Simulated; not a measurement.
# BaO (P6_3/mmc) at 2 levels of theory

One geometry, relaxed with PBE; plane waves with PAW potentials, scalar-relativistic. No spin polarisation. Gaps are the least over mesh and band path; pressure is positive in compression.

```cif
data_structure
_symmetry_space_group_name_H-M 'P6_3/mmc'
_symmetry_Int_Tables_number 194
_cell_length_a 3.8948
_cell_length_b 3.8948
_cell_length_c 19.5701
_cell_angle_alpha 90.000
_cell_angle_beta 90.000
_cell_angle_gamma 120.000
_cell_volume 257.10
loop_
_atom_site_label
_atom_site_type_symbol
_atom_site_symmetry_multiplicity
_atom_site_Wyckoff_symbol
_atom_site_fract_x
_atom_site_fract_y
_atom_site_fract_z
_atom_site_occupancy
Ba1 Ba 4 f 0.66667 0.33333 0.91702 1
Ba2 Ba 2 b 0.00000 0.00000 0.25000 1
O1 O 4 f 0.66667 0.33333 0.33454 1
O2 O 2 a 0.00000 0.00000 0.00000 1
```

| level | cutoff (eV) | k mesh | gap (eV) | pressure (GPa) |
| --- | --- | --- | --- | --- |
| PBE | 420 | 12×12×2 | 2.41 | 0.0 |

**Question.** What comes out on the same cell with r2SCAN?

**Answer.**
| level | cutoff (eV) | k mesh | gap (eV) | pressure (GPa) |
| --- | --- | --- | --- | --- |
| r2SCAN | 500 | 12×12×2 | 2.74 | -1.2 |

Spin-orbit coupling matters for the bands of heavy elements and is left out.

The structure comes from a generated guess; another structure or a mixture of phases may lie lower.

Wall-clock times with 12 atoms in the input, where recorded: PBE cell relaxation, 22 s; PBE single point, 50 s; r2SCAN single point, 90 s. They ran on 4 threads of Arm Neoverse V1. The times give a sense of scale, and aren't a controlled comparison. The hosts were shared, so the times are rough. The program was a development build.
